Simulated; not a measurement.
# SiTe2: a single-point run

Aim: a sound single-point run of SiTe2. The structure is shown as the input types it. The cell is built on a prototype (CdI2 type) and needn't be the phase found in nature.

Method: density functional or hybrid calculation with the settings of its input, plane waves (as first typed).

6 further runs of the same task are left out: 1 for a known fault of the program, 5 that didn't finish.

### 1 Starting point

The structure is trigonal, space group P-3m1 (No. 164). Conventional cell: a = 3.783 Å, b = 3.783 Å, c = 6.759 Å, α = 90.00°, β = 90.00°, γ = 120.00°. Around Si (site symmetry -3m) lie 6 Te at 2.71 Å. Te (site symmetry 3m) has 3 Si at 2.71 Å as nearest neighbours.

Structure file:

```
Si Te
1.0
     3.78286    0.00000    0.00000
    -1.89143    3.27605    0.00000
     0.00000    0.00000    6.75897
Si Te
1 2
Direct
  0.00000 0.00000 0.00000
  0.33333 0.66667 0.23848
  0.66667 0.33333 0.76152
```

### 2 Input and run

File input.yaml:

```yaml
crystal:
  lattice:
    - [3.7828591158, 0.0, 0.0]
    - [-1.8914295579, 3.2760520932, 0.0]
    - [0.0, 0.0, 6.7589748655]
  atoms:
    - { symbol: Si, position: [0.0, 0.0, 0.0] }
    - { symbol: Te, position: [0.3333333333, 0.6666666667, 0.2384782029] }
    - { symbol: Te, position: [0.6666666667, 0.3333333333, 0.7615217971] }
kpoints:
  mp_grid: { grid: [6, 6, 4] }
hamiltonian:
  xc: pbe
scf:
  occupations: { method: fermi_dirac, width: 0.02 }
  n_extra_bands: 4
  max_iter: 54
output:
  forces: true
  stress: true
  eigenvalues: true
basis:
  ecutwfc: 120
```

Started as:

```
$ dft run input.yaml --threads 4 --pin off --max-ram 3686MiB --backend cpu --events-out ev --progress --plain --runs-dir out
```

The log of the run (excerpt; [...] marks lines left out):

```text
Warning: basis.ecutwfc = 120 eV is below the records' recommended 420 eV, and the density's cutoff is lower with it unless basis.ecutrho_ratio is high enough to keep the records' density cutoff: compare with a run at a higher cutoff
Warning: RAYON_NUM_THREADS=4 ignored (pool sized by the plan → 4); use --threads N
scf.n_extra_bands = 4 over 18 filled bands (N_el = 36.0): the run solves 22 bands
[...]
Pseudopotentials: kind: paw
Pseudopotential: Si, paw, valence charge 4, recommended cutoff 420 eV (normal), Si.paw
Pseudopotential: Te, paw, valence charge 16, recommended cutoff 420 eV (normal), Te.paw
Functional definition: PBE
[...]
Crystal: 3 atoms, lattice volume = 83.763 Å³
Basis set: ecut = 120 eV, 247 PW (Γ), exchange–correlation on 30×30×50 points (8 copies of the dense FFT grid, shifted against one another)
Bands: 22, of which v1, the nominal top of the filled ones, is band 18 counted from 1 (17 counted from 0)
Symmetry: 12 space group operations
Space group: P-3m1 (ITA 164), of the structure as read, at distance tolerance 4.4e-5 Å
k-points: 24 of 144
[...]
SCF iter   1: F=—  HF=-14368.814575 eV  |F-HF|=—  |Δ(HF+E_count)|=         —  Δρ=3.90e-1  dr2=8.09e1  ethr=1.77e-3  ⟨swp⟩=5.7  Hψ=2087  notcnv=0
[...]
SCF iter   9: F=-14299.536027 eV  HF=-14299.536027 eV  |F-HF|=1.15e-8  |Δ(HF+E_count)|=   2.91e-7  Δρ=2.11e-6  dr2=5.21e-9  ethr=2.78e-10  ⟨swp⟩=4.8  Hψ=1963  notcnv=0
[...]
SCF converged after 9 iterations
Free energy (F): -14299.536027 eV
[...]
E sigma→0 (E₀):  -14299.536007 eV
Entropy (-TS):   -0.000040 eV (-0.013 meV/atom)
Fermi energy:    7.082555 eV
[...]
--- Forces (eV/Å), atoms counted from 1 ---
  atom   1  Si    -0.00000000     0.00000000     0.00000000
  atom   2  Te    -0.00000000    -0.00000000    -1.48221672
  atom   3  Te     0.00000000     0.00000000     1.48221672
[...]
--- Stress (GPa, compression-positive) ---
      -26.770583       0.000000      -0.000000
        0.000000     -26.770583      -0.000000
       -0.000000      -0.000000     -14.074696
  P = ⅓ Tr σ = -22.5386 GPa (-225.386 kbar)
--- Band table (eV; the first three rows and the last of 24) ---
  k-point 0: bands = ["-33.0086", "-33.0086", "-32.7746", "-30.9924", "-30.9924", "-29.7424", "-29.7424", "-29.6837", "-29.6837", "-29.0152", "-7.4040", "-6.1925", "0.7263", "6.3196", "6.5847", "6.5847", "6.7334", "6.7334", "7.8956", "10.6721", "11.1289", "11.1289"]
[...]
```

It took 0.27 s on 4 threads of an x86-64 CPU, shared host; peak memory 0.33 GiB.

### 3 Checking the result

The run converged and reported no error, with warnings (cutoff below recommended). It gives a pressure of -23 GPa, which is large.

The suspect setting: basis.ecutwfc is 120. The cutoff lies far under what these potentials need. The potentials' recommended cutoff is 420 eV.

To check: delete basis.ecutwfc (the default then holds).

### 4 A check with that setting changed

Other changes include scf.max_iter.

input.yaml: that of step 2 with these lines changed.

```diff
@@ -16,3 +16,2 @@
   n_extra_bands: 4
-  max_iter: 54
 output:
@@ -21,3 +20 @@
   eigenvalues: true
-basis:
-  ecutwfc: 120
```

Started as:

```
$ dft run input.yaml --threads 4 --pin off --max-ram 3686MiB --backend cpu --events-out ev --progress --plain --runs-dir out
```

Excerpt of the output:

```text
[...]
Basis set: ecut = 420 eV, 1619 PW (Γ), exchange–correlation on 54×54×96 points (8 copies of the dense FFT grid, shifted against one another)
[...]
k-points: 24 of 144
[...]
SCF iter   1: F=—  HF=-14595.571460 eV  |F-HF|=—  |Δ(HF+E_count)|=         —  Δρ=2.06e-3  dr2=4.84e-3  ethr=1.77e-3  ⟨swp⟩=7.1  Hψ=2736  notcnv=0
preconditioner: auto → LDOS  [metal: Δε(μ)=0.045 eV  Ē_g=8.491 eV  σ=0.020 eV  W_gap=0.42  n_scr=22 (ndim 8)  ℏωp=16.2 eV  f_vac=0.023  D(μ)=2.90/eV (n_scr^D=22)  β→1.0]
SCF iter   2: F=—  HF=-14595.570765 eV  |F-HF|=—  |Δ(HF+E_count)|=   6.95e-4  Δρ=7.54e-4  dr2=6.47e-4  ethr=1.34e-5  ⟨swp⟩=2.1  Hψ=1251  notcnv=0
[...]
SCF iter   5: F=—  HF=-14595.570638 eV  |F-HF|=—  |Δ(HF+E_count)|=   5.37e-6  Δρ=3.82e-5  dr2=1.63e-6  ethr=1.97e-8  ⟨swp⟩=2.0  Hψ=963  notcnv=0
SCF iter   6: F=-14595.570637 eV  HF=-14595.570637 eV  |F-HF|=4.47e-8  |Δ(HF+E_count)|=   2.72e-7  Δρ=8.05e-6  dr2=4.51e-8  ethr=2.78e-10  ⟨swp⟩=4.2  Hψ=2400  notcnv=0
[...]
SCF converged after 6 iterations
Free energy (F): -14595.570637 eV
[...]
E sigma→0 (E₀):  -14595.568845 eV
[...]
Fermi energy:    8.579666 eV
[...]
  P = ⅓ Tr σ = 1.2659 GPa (12.659 kbar)
[...]
```

Run time: 0.47 s. Hardware: 4 threads of an x86-64 CPU, shared host; peak memory 0.43 GiB.

```tsv
run	ending	energy change	pressure (GPa)	gap (eV)	force (eV/Å)	cycles	time
first try	converged	+98.68 eV/atom	-22.5	0.25	1.48	9	0.27 s
second try	converged	0	1.3	0.00	0.13	6	0.47 s
```

### 5 Results

| quantity | value |
| --- | --- |
| first try | converged, 9 SCF cycles |
| fault in the input | cutoff far too low |
| second try | converged, 6 SCF cycles |
| energy (zero set by the potentials) | -14595.5706 eV |
| pressure | 1.27 GPa |
| gap on the mesh | none (metal on this mesh) |
| largest force | 0.126 eV/Å |

What this shows: Both runs converge, but the first lies +98.68 eV/atom from the second; on mending, the pressure goes from -22.5 to 1.3 GPa, the gap on the mesh closes (it was 0.25 eV), the largest force goes from 1.48 to 0.13 eV/Å. The second, on usual settings, is the one to trust of the two, though its own convergence isn't tested here. The largest force in the second run is 0.126 eV/Å, so the atoms are not at their relaxed places.
